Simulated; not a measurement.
A crystal relaxed with r2SCAN in a PAW code has space group Cm (No. 8) and a = 12.036 Å, b = 3.634 Å, c = 6.295 Å, β = 100.0°.

```
atom  site       x       y       z
  Xx    2a  0.4993  0.5000  0.9978
  Sb    2a  0.4991  0.0000  0.5014
  Sb    2a  0.2525  0.0000  0.7557
  Sb    2a  0.2489  0.5000  0.2443
   B    2a  0.0569  0.5000  0.1695
   B    2a  0.0605  0.0000  0.7043
   B    2a  0.3237  0.5000  0.9404
   B    2a  0.3092  0.0000  0.4366
```

r2SCAN gives an indirect gap of 0.87 eV, from Γ to k = (3/8, 3/8, -1/4); the least direct gap is 1.33 eV at k = (3/8, 3/8, -1/4). A second conduction valley, at L₂, lies only 35 meV higher, so their order isn't settled. With PBE the valence top lies at Γ and the conduction bottom at k = (3/8, 3/8, -1/4), 0.75 eV higher; the smallest vertical gap, at k = (3/8, 3/8, -1/4), is 1.17 eV. Meshes: r2SCAN 8×8×4, PBE 8×8×4.

**Question.** Which element is Xx?
A. N
B. As
C. Bi
D. P

**Answer.** B. Xx is As: B4Sb3As as one 8-atom ordering (Cm) on the zincblende lattice. As has 4 B at 2.08–2.17 Å; Sb has 4 B at 2.25–2.31 Å; Sb has 4 B at 2.23–2.28 Å; B has 2 As at 2.17 Å and 2 Sb at 2.28–2.31 Å; B has 1 As at 2.10 Å and 3 Sb at 2.27–2.28 Å; B has 1 As at 2.08 Å and 3 Sb at 2.25 Å; B has 4 Sb at 2.23–2.25 Å.

No spin polarisation. The prototype was imposed, so other structures may be more stable.

Spin-orbit coupling is left out, which matters wherever the heavy atoms make up the band edges.

Where an edge lies off the special points, it is a point of the mesh or the k point where a search put PBE's edge or least direct gap, reused for the other functionals, whose own edges may lie a little apart.

Coordinates of k points refer to the reciprocal vectors of the primitive cell of the runs.

Wall-clock times with 8 atoms in the input: PBE band structure, 32 s; r2SCAN single point, 52 s; r2SCAN relaxation, 2 min; PBE relaxation, 2 min. They ran on 4 threads of Arm Neoverse N1. Launch command: `dft run input.yaml --threads 4 --pin off --max-ram 6451MiB --backend cpu --events-out ev --progress --plain --runs-dir out`. This isn't a like-for-like benchmark. The hosts were shared, so the times are rough. The program was a development build.
